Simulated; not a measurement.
Trial structures of Al3GaN4

Al3GaN4 was placed in 3 structures, borrowed from other compounds or built from prototypes, and relaxed with PBEsol and then r2SCAN+rVV10 in a PAW code, symmetry kept. Energies are static, from a final single point; gaps are the least over its mesh and special points. All cells are spin-unpolarised, without nuclear motion, and some may be hypothetical.

```csv
start,ends in,volume (Å³/atom),"energy, r2SCAN+rVV10 (meV/atom)","gap, r2SCAN+rVV10 (eV)",shaken (PBEsol)
Mg3NiO4 type (No. 221),Pm-3m,8.51,228,2.54,returns (8 atoms)
Ca3CdO4 type (No. 123),P4/mmm,8.50,222,3.20,returns (8 atoms)
Mn3CdTe4 type (No. 160),R3m,10.62,0,3.50,returns (8 atoms)
```
Energies count from the lowest cell; the last column tells what a randomly displaced small cell does when relaxed without symmetry, which tests only the distortions that fit it.

Of the symmetric cells the lowest is the one started from Mn3CdTe4 type (No. 160), which ends in R3m (No. 160), 222 meV an atom below the next (Ca3CdO4 type (No. 123)). Other structures, not tried here, could lie lower.

The cells in order of energy (the first three):
- Mn3CdTe4 type (No. 160): R3m, 10.62 Å³ an atom. Al has 4 N at 1.89 Å; Al has 4 N at 1.89–1.90 Å; Al has 4 N at 1.88–1.90 Å; Ga has 4 N at 1.92–1.95 Å; N has 3 Al at 1.89 Å and 1 Ga at 1.95 Å; N has 4 Al at 1.89–1.90 Å; N has 1 Al at 1.88 Å and 3 Ga at 1.92 Å.
- Ca3CdO4 type (No. 123): P4/mmm, 8.50 Å³ an atom. Al has 6 N at 2.01–2.07 Å; Al has 6 N at 2.00–2.04 Å; Ga has 6 N at 2.04–2.09 Å; N has 5 Al at 2.00–2.04 Å and 1 Ga at 2.09 Å; N has 4 Ga at 2.04 Å and 2 Al at 2.07 Å; N has 6 Al at 2.01–2.04 Å.
- Mg3NiO4 type (No. 221): Pm-3m, 8.51 Å³ an atom. Al is surrounded by 6 N at 2.04 Å; Ga is surrounded by 6 N at 2.04 Å; N is surrounded by 6 Al at 2.04 Å; N is surrounded by 4 Al at 2.04 Å and 2 Ga at 2.04 Å.

The lowest symmetric cell:
```yaml
crystal:
  lattice:
    - [1.55422, 0.89733, 10.15299]
    - [-1.55422, 0.89733, 10.15299]
    - [0.00000, -1.79466, 10.15299]
  atoms:
    - { symbol: Al, position: [0.75079, 0.75079, 0.75079] }
    - { symbol: Al, position: [0.50002, 0.50002, 0.50002] }
    - { symbol: Al, position: [0.24907, 0.24907, 0.24907] }
    - { symbol: Ga, position: [0.00013, 0.00013, 0.00013] }
    - { symbol: N, position: [0.06422, 0.06422, 0.06422] }
    - { symbol: N, position: [0.81289, 0.81289, 0.81289] }
    - { symbol: N, position: [0.56211, 0.56211, 0.56211] }
    - { symbol: N, position: [0.31078, 0.31078, 0.31078] }
```

Wall time of the runs with 8 atoms in the input: r2SCAN+rVV10 single point (3 runs), 7.4 to 47 s each; r2SCAN+rVV10 relaxation (3 runs), 19 s to 2 min each; PBEsol relaxation (6 runs), 12 s to 2.4 min each. They ran on 4 threads of various Arm Neoverse and Intel Xeon processors. Launch command: `dft run input.yaml --threads 4 --pin off --max-ram 4608MiB --backend cpu --events-out ev --progress --plain --runs-dir out`. This isn't a like-for-like benchmark. The hosts were shared, so the times are rough. The program was a development build.
